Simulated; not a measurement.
Al₃CrN₄ (P-43m)

These are results of DFT PBE, scalar-relativistic, plane waves, PAW, not measurements.

Plane waves to 420 eV, a k mesh through Γ of 8×8×8 on the computed 8-atom cell and Gaussian smearing (0.10 eV); collinear spin from starting moments 0.0 0.0 0.0 2.4 0.0 0.0 0.0 0.0 μB.

The structure is relaxed at this level of theory with its symmetry kept, and needn't be the ground state of this composition.

```
CELL_PARAMETERS angstrom
4.43618 0.00000 0.00000
0.00000 4.43618 0.00000
0.00000 0.00000 4.43618
ATOMIC_POSITIONS crystal
Al 0.50000 0.00000 0.00000
Al 0.00000 0.00000 0.50000
Al 0.00000 0.50000 0.00000
Cr 0.50000 0.50000 0.50000
N 0.75430 0.24570 0.75430
N 0.75430 0.75430 0.24570
N 0.24570 0.24570 0.24570
N 0.24570 0.75430 0.75430
```

**Question.** Formation energy from the elements' standard states (uncorrected)?

**Answer.** -0.951 eV/atom.

**Question.** Kohn–Sham band gap?

**Answer.** none (metal).

**Question.** Density of states at the Fermi level?

**Answer.** 1.8 states/eV per cell.

**Question.** Orbital (Löwdin) character within 0.5 eV of the Fermi level?

**Answer.** Cr 3d 55 %, N 2p 27 %, Al 3p 8 %, unprojected 5 %.

**Question.** Bader charge by site (e)?

**Answer.** Al (3 in the cell) 2.41, Cr (1 in the cell) 1.47, N (4 in the cell) -2.18.

**Question.** Total moment?

**Answer.** 3.00 μB per cell.

**Question.** Moment by site (μB)?

**Answer.** Cr4 2.16.

Moments started parallel, and an antiferromagnetic order may lie lower.

Only this magnetic start was tried.

Another cell of Al3CrN4 relaxed alike, in P-4m2, lies 66 meV/atom lower, so this cell isn't the stable form at this level.

The cell was found from a structure generator's guess, not taken from experiment. Löwdin shares on free-atom orbitals overweight diffuse shells.

Timing: 3 of the runs behind this (inputs of 8 atoms) needed 2.8 to 7.6 min of wall time each, on one thread of Intel Xeon at 2.5 GHz (Skylake/Cascade Lake). Launch command: `dft run input.yaml --threads 1 --pin off --max-ram 2560MiB --backend cpu --events-out ev --progress --plain --runs-dir out`. The hosts were shared, and the program was a development build.
